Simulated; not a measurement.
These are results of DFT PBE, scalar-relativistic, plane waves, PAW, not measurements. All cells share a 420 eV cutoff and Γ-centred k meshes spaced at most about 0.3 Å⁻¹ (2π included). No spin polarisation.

These are static total energies at zero pressure.

**Question.** Which of these relaxed structures of ZrPb2O4 is the lowest in energy?
A.

```
Zr Pb O
1.0
     1.91598    1.10619    9.84067
    -1.91598    1.10619    9.84067
     0.00000   -2.21238    9.84067
Zr Pb O
1 2 4
Direct
  0.00000 0.00000 0.00000
  0.23463 0.23463 0.23463
  0.76537 0.76537 0.76537
  0.07412 0.07412 0.07412
  0.92588 0.92588 0.92588
  0.31162 0.31162 0.31162
  0.68837 0.68837 0.68837
```

B.

```
Zr Pb O
1.0
     7.05774    0.00000    0.00000
     0.00000   10.12271    0.00000
     0.00000    0.00000    3.35664
Zr Pb O
2 4 8
Direct
  0.50000 0.50000 0.00000
  0.00000 0.00000 0.00000
  0.04100 0.68726 0.50000
  0.95900 0.31274 0.50000
  0.45900 0.18726 0.50000
  0.54100 0.81274 0.50000
  0.65273 0.68082 0.00000
  0.34727 0.31918 0.00000
  0.34528 0.57724 0.50000
  0.65472 0.42276 0.50000
  0.15273 0.81918 0.00000
  0.84727 0.18082 0.00000
  0.84528 0.92276 0.50000
  0.15472 0.07724 0.50000
```

**Answer.** B. The other, A, lies 72 meV/atom higher. Forms: B Pbam; A R-3m. Counting O atoms around Pb and Zr (those within 1.25 times the shortest such distance or 1.15 times the sum of covalent radii, 1.27 where that leaves under three; a plus sign parts nearer from farther groups): B has Zr 6, Pb 3+1; A has Zr 8, Pb 4. Both come from invented guesses.

Weakly bound directions are ill-defined at this level, which has no dispersion term (R-3m), and this can change margins and order among such cells. Spin–orbit coupling, which can matter for Pb, is left out. Cells relaxed within their symmetry can be saddle points. Some candidate types were left out of the draw beforehand, so a known form may be missing.
